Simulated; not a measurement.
## CuH

```yaml
crystal:
  lattice:
    - [2.86118, 0.00000, 0.00000]
    - [-1.43059, 2.47785, 0.00000]
    - [0.00000, 0.00000, 4.57396]
  atoms:
    - { symbol: Cu, position: [0.33333, 0.66667, 0.99761] }
    - { symbol: Cu, position: [0.66667, 0.33333, 0.49761] }
    - { symbol: H, position: [0.33333, 0.66667, 0.37839] }
    - { symbol: H, position: [0.66667, 0.33333, 0.87839] }
```

Atom numbers follow the list: Cu1, Cu2, H3, H4.

The structure comes from a relaxation in the same program, started in the wurtzite type, and has space group P6_3mc. Whether it is a known phase or the ground state wasn't checked.

Levels of theory: DFT, PBE, all-electron LAPW, scalar-relativistic; DFT, PBE, PAW with the program's default frozen-core files, scalar-relativistic; DFT, PBE, all-electron PAW with datasets made for the crystal, scalar-relativistic.

For LAPW: a Γ-centred 12×12×7 k mesh, Fermi–Dirac smearing of 0.05 eV, basis error target 0.5 meV/atom, no spin polarisation. PAW takes a cutoff of 420 eV at this cell. The crystal-made all-electron datasets (AE datasets) take a cutoff of 400 eV at this cell. The runs share mesh, smearing and spin set-up. Values come from LAPW unless marked.

* Band gap: 0.58 eV, indirect from the line K (0.333, 0.333, 0)–Γ to Γ
* Smallest direct gap on the path: 1.52 eV
* Löwdin charges (with 0.25 e of the cell spilling out of the atomic basis, so their sizes and signs hang on that basis): Cu1 0.55, H3 -0.43 e
* Bader charges (from the PAW run): Cu1 +0.35, H3 -0.35 e
* Field gradients Vzz (crystal-made datasets): Cu1 0.42 (η = 0.00), H3 -0.04 (η = 0.00) in 10²¹ V/m²
* Volume per atom: 8.11 Å³
* Pressure at this cell: 0.05 GPa

Run times: 3 timed runs behind this (inputs of 4 atoms) needed 37 to 67 s of wall time each, on one thread (processor not recorded). The program was a development build.
